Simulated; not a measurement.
## Zr, simple cubic: geometry optimisation

Theory: DFT, r2SCAN, plane waves (500 eV) with PAW, scalar-relativistic. The PAW files were generated under PBE, with cores re-solved for the functional.

k-point mesh 11×11×11, Fermi-Dirac smearing 0.05 eV, starting moments 1.00 μB. Cell and atoms relax.

Starting structure:

```yaml
crystal:
  lattice:
    - [2.9295905682, 0.0, 0.0]
    - [0.0, 2.9295905682, 0.0]
    - [0.0, 0.0, 2.9295905682]
  atoms:
    - { symbol: Zr, position: [0.0, 0.0, 0.0], spin: 1.0 }
hamiltonian:
  xc: r2scan
  pseudopotentials:
    kind: paw
    paw:
      Zr: "pseudopotentials/Zr.paw"
basis:
  ecutwfc: 500
  fft_grid_basis: typed
kpoints:
  mp_grid: { grid: [11, 11, 11], shift: [0, 0, 0] }
magnetization:
  spin_polarized: true
scf:
  occupations: { method: fermi_dirac, width: 0.05 }
relax:
  max_steps: 60
  f_tol: 0.01
  cell: {}
```

Task: The pressure at the start is 0.7 GPa. By how much does the volume change?

Result: From 25.14 to 25.43 Å³ per atom, 1.1 %. The final cell has a = 2.941 Å.

Task: How much energy does the relaxation gain?

Result: 0.7 meV per atom.

Path of the relaxation (the plane waves are chosen anew near the end, which can shift the energy a little):

| step | E − E(final) (meV/atom) | V (Å³/atom) | P (GPa) | max force (eV/Å) |
| --- | --- | --- | --- | --- |
| 0 | 0.65 | 25.143 | 0.73 | 0.000 |
| 1 | 0.42 | 25.599 | -0.44 | 0.000 |
| 2 | 0.12 | 25.427 | 0.00 | 0.000 |
| 3 | 0.00 | 25.427 | 0.00 | 0.000 |

Task: Which magnetic state does it end in?

Result: ferromagnetic, net 1.04 μB per atom; moments 0.68 μB.

Run time: a run of the r2SCAN relaxation behind this took 8.4 s of wall time on 2 threads of Intel Xeon 6975P-C (Granite Rapids), with a peak memory of 0.42 GiB. The command was `dft run input.yaml --threads 2 --pin off --max-ram 6144MiB --backend cpu --events-out ev --progress --plain --runs-dir out`. The host was shared, and the program was a development build.
